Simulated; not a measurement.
A Sr vacancy in cubic perovskite SrHfO3, 39 atoms, charge −2

All numbers come from an electronic-structure code (PAW, plane waves, no spin–orbit coupling) at the single k point (¼, ¼, ¼) without its symmetry partners. The atoms were relaxed with PBEsol in a fixed cell; other functionals are single points on those atoms unless said otherwise. The valence top and gap of the host come from its small cell on a dense mesh, with the band extrema sought between the mesh points, lined up by the mean potential, PBEsol gap 3.72 eV, HSE06 gap 5.38 eV. The charge correction uses an assumed dielectric constant of 26.

Relaxed structure:

```yaml
crystal:
  lattice:
    - [8.21113, 0.00000, 0.00000]
    - [0.00000, 8.21113, 0.00000]
    - [0.00000, 0.00000, 8.21113]
  atoms:
    - { symbol: Sr, position: [0.01955, 0.01414, 0.00051] }
    - { symbol: Sr, position: [0.98609, 0.99952, 0.50057] }
    - { symbol: Sr, position: [0.01437, 0.51506, 0.99987] }
    - { symbol: Sr, position: [0.98778, 0.48189, 0.50055] }
    - { symbol: Sr, position: [0.50789, 0.00986, 0.00059] }
    - { symbol: Sr, position: [0.48811, 0.97991, 0.50052] }
    - { symbol: Sr, position: [0.51833, 0.51178, 0.00047] }
    - { symbol: Hf, position: [0.25301, 0.25332, 0.25257] }
    - { symbol: Hf, position: [0.25284, 0.25307, 0.74844] }
    - { symbol: Hf, position: [0.25113, 0.74719, 0.25214] }
    - { symbol: Hf, position: [0.25095, 0.74728, 0.74874] }
    - { symbol: Hf, position: [0.74725, 0.25086, 0.25159] }
    - { symbol: Hf, position: [0.74709, 0.25084, 0.74910] }
    - { symbol: Hf, position: [0.75045, 0.74984, 0.25228] }
    - { symbol: Hf, position: [0.75028, 0.74982, 0.74839] }
    - { symbol: O, position: [0.20891, 0.27707, 0.00043] }
    - { symbol: O, position: [0.27408, 0.20495, 0.50030] }
    - { symbol: O, position: [0.27441, 0.70381, 0.00052] }
    - { symbol: O, position: [0.22351, 0.79588, 0.50049] }
    - { symbol: O, position: [0.77712, 0.20432, 0.00049] }
    - { symbol: O, position: [0.74409, 0.27961, 0.50043] }
    - { symbol: O, position: [0.71669, 0.77803, 0.00047] }
    - { symbol: O, position: [0.80243, 0.72869, 0.50042] }
    - { symbol: O, position: [0.99944, 0.21616, 0.27771] }
    - { symbol: O, position: [0.99938, 0.21866, 0.72273] }
    - { symbol: O, position: [0.00011, 0.78581, 0.21327] }
    - { symbol: O, position: [0.00024, 0.78338, 0.78824] }
    - { symbol: O, position: [0.49934, 0.27213, 0.20330] }
    - { symbol: O, position: [0.49942, 0.26986, 0.79735] }
    - { symbol: O, position: [0.49972, 0.73439, 0.26958] }
    - { symbol: O, position: [0.49978, 0.73742, 0.73115] }
    - { symbol: O, position: [0.27666, 0.00007, 0.21008] }
    - { symbol: O, position: [0.27428, 0.00020, 0.79125] }
    - { symbol: O, position: [0.20116, 0.49968, 0.27611] }
    - { symbol: O, position: [0.20341, 0.49968, 0.72453] }
    - { symbol: O, position: [0.71765, 0.00008, 0.28949] }
    - { symbol: O, position: [0.72014, 0.00002, 0.71073] }
    - { symbol: O, position: [0.78187, 0.50020, 0.21078] }
    - { symbol: O, position: [0.77954, 0.50024, 0.79035] }
```

Chemical potentials μ are those of reference phases of the elements at zero temperature by the same functional (the usual solids, diamond for C, grey Sn, and the molecules H2, N2, O2, F2, Cl2, Br2 and S8).

```csv
functional,E(defect) − E(host) − Σ nμ + q·E_VBM (eV),monopole (eV),alignment (eV),formation energy at E_F = VBM (eV),moment (μB),"wall time, shared host"
PBEsol,5.18,0.38,1.52,7.08,0 (no spin),110 s on NVIDIA H100 (relaxation)
```

Problem. Estimate the formation energy and moment that HSE06 gives on these atoms.

Solution. 9.01 eV at E_F = VBM (7.12 eV before the monopole term 0.38 eV and the alignment 1.51 eV), moment 0 (no spin).

Problem. How does the monopole term follow by hand for this cubic cell?

Solution. q²·α·e²/(4πε₀)/(2εL) with the Madelung constant α = 2.837 and e²/4πε₀ = 14.40 eV·Å: 4 × 2.837 × 14.40 / (2 × 26 × 8.211) = 0.38 eV.

All elements are taken at their own reference at once; growth conditions shift these energies, within the limits that competing phases set.

The ideal cubic host may itself distort, and that gain is in these energies.

One k point and a cell of this size can leave errors of several tenths of an eV in such numbers.
